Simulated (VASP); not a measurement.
BaCeO3:

```
Ba Ce O
1.0
     4.39154    0.00000    0.00000
     0.00000    4.39154    0.00000
     0.00000    0.00000    4.39154
Ba Ce O
1 1 3
Direct
  0.00000 0.00000 0.00000
  0.50000 0.50000 0.50000
  0.00000 0.50000 0.50000
  0.50000 0.50000 0.00000
  0.50000 0.00000 0.50000
```

The cell comes from a database or a generator and needn't be the stable form of this composition.

- Program: VASP 6.6.1
- Task: relaxation of cell and atoms
- Functional: PBE
- Potentials or basis: VASP PAW PBE potentials, release 64 (Ba_sv, Ce, O)
- Cutoff: 600 eV
- k mesh: 6 × 6 × 6
- Occupations: gaussian, width 0.02 eV
- Spin: no spin polarisation
- Hubbard terms: Ce f U = 5.0 eV

At the start: pressure 10.6 GPa; volume 16.94 Å³/atom.

Question: Where does the relaxation end?

Answer: Over 16 steps the energy falls by 42.4 meV/atom and the volume is 18.31 Å³/atom (+8.1 %); space group Pm-3m (No. 221, to 0.05 Å).

Step by step:
| step | energy change (eV) | largest force (eV/Å) | pressure (GPa) | volume (Å³) |
| --- | --- | --- | --- | --- |
| 1 | 0.0000 | 0.0000 | 10.57 | 84.69 |
| 2 | -0.0203 | 0.0000 | -7.59 | 99.14 |
| 3 | -0.2121 | 0.0000 | -0.13 | 91.68 |
| 4 | -0.2121 | 0.0000 | 0.10 | 91.54 |
| 5 | -0.2121 | 0.0000 | 0.06 | 91.54 |
| 6 | -0.2121 | 0.0000 | 0.08 | 91.54 |
| 7 | -0.2121 | 0.0000 | 0.06 | 91.54 |
| 8 | -0.2121 | 0.0000 | 0.06 | 91.54 |
| 9 | -0.2121 | 0.0000 | 0.06 | 91.54 |
| 10 | -0.2121 | 0.0000 | 0.06 | 91.54 |
| 11 | -0.2121 | 0.0000 | 0.06 | 91.54 |
| 12 | -0.2121 | 0.0000 | 0.06 | 91.54 |
| 13 | -0.2121 | 0.0000 | 0.07 | 91.54 |
| 14 | -0.2121 | 0.0000 | 0.07 | 91.55 |
| 15 | -0.2121 | 0.0000 | 0.05 | 91.56 |
| 16 | -0.2121 | 0.0000 | 0.02 | 91.57 |

Final structure:
```yaml
crystal:
  lattice:
    - [4.50739, 0.00000, 0.00000]
    - [0.00000, 4.50739, 0.00000]
    - [0.00000, 0.00000, 4.50739]
  atoms:
    - { symbol: Ba, position: [0.00000, 0.00000, 0.00000] }
    - { symbol: Ce, position: [0.50000, 0.50000, 0.50000] }
    - { symbol: O, position: [0.00000, 0.50000, 0.50000] }
    - { symbol: O, position: [0.50000, 0.50000, 0.00000] }
    - { symbol: O, position: [0.50000, 0.00000, 0.50000] }
```

The PBE+U cell relaxation behind this (5 atoms in its input) needed 12 min (wall time) on one MPI rank of Intel Xeon Platinum 8488C (Sapphire Rapids). Command: `mpirun -np 1 vasp_std > vasp.out`. The host was shared with other jobs.
